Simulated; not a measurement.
Here is an unrelaxed guess for AlB3As4.

```
CELL_PARAMETERS angstrom
3.62072 0.00000 0.00000
0.00000 3.62072 0.00000
0.00000 0.00000 10.24094
ATOMIC_POSITIONS crystal
Al 0.00000 0.00000 0.50000
B 0.00000 0.00000 0.00000
B 0.50000 0.50000 0.25000
B 0.50000 0.50000 0.75000
As 0.50000 0.00000 0.12500
As 0.00000 0.50000 0.37500
As 0.50000 0.00000 0.62500
As 0.00000 0.50000 0.87500
```

These are results of DFT PBE, scalar-relativistic, plane waves, PAW, not measurements. Plane waves to 420 eV, a k mesh through Γ of 6×6×2 on the computed 8-atom cell and Gaussian smearing (0.10 eV); no spin polarisation.

Energies over the elements count from the elements' standard structures at the same level, with no fitted energy shifts.

Question: How far from equilibrium is it?

Answer: The pressure is -0.4 GPa (the mean over three directions, positive in compression), the largest force is 4.38 eV/Å, and the energy is +0.20 eV/atom against the elements. The shortest distance is 2.22 Å.

Question: Is it a good guess?

Answer: A fair one: relaxing gains about 0.20 eV/atom in 10 ionic steps and ends at +0.003 eV/atom on the finer mesh. The symmetry stays P-4m2 (No. 115). The volume per atom shrinks by 4.3 %, from 16.8 to 16.1 Å³. The shortest distance goes from 2.22 Å (Al–As and B–As) to 2.12 Å (B–As). Conventional cell: a = 3.529 Å, c = 10.312 Å. Around Al lie 4 As at 2.40 Å; B on a site of symmetry -4m2 is surrounded by 4 As at 2.12 Å; As on its first site has 4 B at 2.12 Å; 2 more sites not described.

The last run used a 10×10×4 mesh (in the run's order of axes) for its 8-atom cell and Gaussian smearing of 0.02 eV. The reference form of As is held partly by dispersion forces, which this level lacks. The relaxation can't lower the symmetry of the start, and the grade says only how near the guess is to its own end. A structure relaxed within its symmetry needn't be a true minimum.

Wall-clock times with 8 atoms in the input, where recorded: PBE single point, 3.8 s; PBE cell relaxation (2 runs), 25 to 50 s each. They ran on one thread of AMD EPYC 9R45 (Zen 5). Launch command: `dft run input.yaml --threads 1 --pin off --max-ram 2560MiB --backend cpu --events-out ev --progress --plain --runs-dir out`. This isn't a like-for-like benchmark. The hosts were shared, and the program was a development build.
